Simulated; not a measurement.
**Charge transition levels of Sb started on a Ga site in zincblende GaAs**

Supercell of 64 atoms (a = 11.320 Å, b = 11.320 Å, c = 11.320 Å, α = 90.00°, β = 90.00°, γ = 90.00°), the single k point (¼, ¼, ¼) without its symmetry partners, the program with PAW and plane waves, without spin–orbit coupling. Each charge state was relaxed with PBEsol; where several starts ran, each row takes the lowest. The valence top and gap of the host come from its small cell on a dense mesh, with the band extrema sought between the mesh points, lined up by the mean potential. Energies hold the monopole and alignment terms (assumed dielectric constant 12.9) and put the Fermi level at the host's valence top.

PBEsol (host gap 0.42 eV):

```
charge  energy less that of q = +2 (eV)  moment (μB)  nearest atoms to the placed atom or the middle of the vacant sites (Å)
    +2                            0.000  0 (no spin)                                      As 2.62, As 2.62, As 2.62, As 2.62
   +1*                            0.230          1.0                                      As 2.66, As 2.66, As 2.66, As 2.66
     0                            0.673  0 (no spin)                                      As 2.68, As 2.68, As 2.68, As 2.74
   −1*                            1.900          0.9                                      As 2.68, As 2.68, As 2.68, As 2.77
```

(1) Where do the PBEsol transition levels lie? A level (q/q′) is [E(q′) − E(q)]/(q − q′).

* the charge sits partly or wholly in a band of the host, so this cell can't place a level with this state, and a match or miss with it says little.

A level within a few tenths of an eV of an edge may be shallow, or near the edge only because that functional's gap is too small. A cell of this size at one k point can't place a shallow carrier.

By PBEsol the host's top filled band at this k point lies 0.24 eV below the valence top and its lowest empty band 0.61 eV above the conduction edge. A charge in those bands shifts the levels by as much, and the point-charge term doesn't apply to it.

A level outside the gap means that one of its two charge states isn't stable for a Fermi level in the gap, in this cell.

Results:

(1) Among the charges computed, from the valence top: (+2/+1) at 0.23 eV (with a starred state); (+1/0) at 0.44 eV (with a starred state), above the gap; (0/−1) at 1.23 eV (with a starred state), above the gap.

Antimony on the gallium site brings two more valence electrons than the atom it replaces, so it should act as a double donor. In the +2 state these electrons are gone and the four Sb–As distances are all 2.62 Å. In the neutral state they should fill an antibonding a₁ level of Sb s and As character, which accounts for the longer distances of 2.68 and 2.74 Å. The longest contact is weakened, which may reflect a lone-pair-like off-centre shift or the single k point favouring one bond direction.

Taken alone, the +2 and neutral energies cross in the upper part of the PBEsol gap, too near the conduction edge to tell a deep donor from a shallow one. The deep double donor known for this antisite is therefore neither confirmed nor contradicted. Nor do the energies settle whether the +1 state has a stability range of its own, or whether the defect can bind a third electron.

Cost: 8 of the runs behind this (inputs of 2 to 64 atoms) took 1.6 to 11 s of wall time each (median 5.2 s), on 2 to 8 threads of Arm Neoverse V2 (where recorded), plus one NVIDIA GB200 or GB300 GPU for 6 of the runs. Of these: PBEsol single point (4 runs, 2 to 4 atoms), 1.6 to 8.4 s each on 2 to 8 threads, plus one NVIDIA GB300 GPU for 2 of the runs; PBEsol relaxation (3 runs, 64 atoms), 4.7 to 11 s each on one NVIDIA GB200 GPU, with 8 threads. Launch command of the longest: `dft run in.yaml --threads 8 --pin off --max-ram 118750MiB --runs-dir r --events-out ev --progress --plain --backend cuda --devices 0, --max-vram 170GiB`. The times give a sense of scale, and aren't a controlled comparison. Some machines were shared, and the program was a development build.
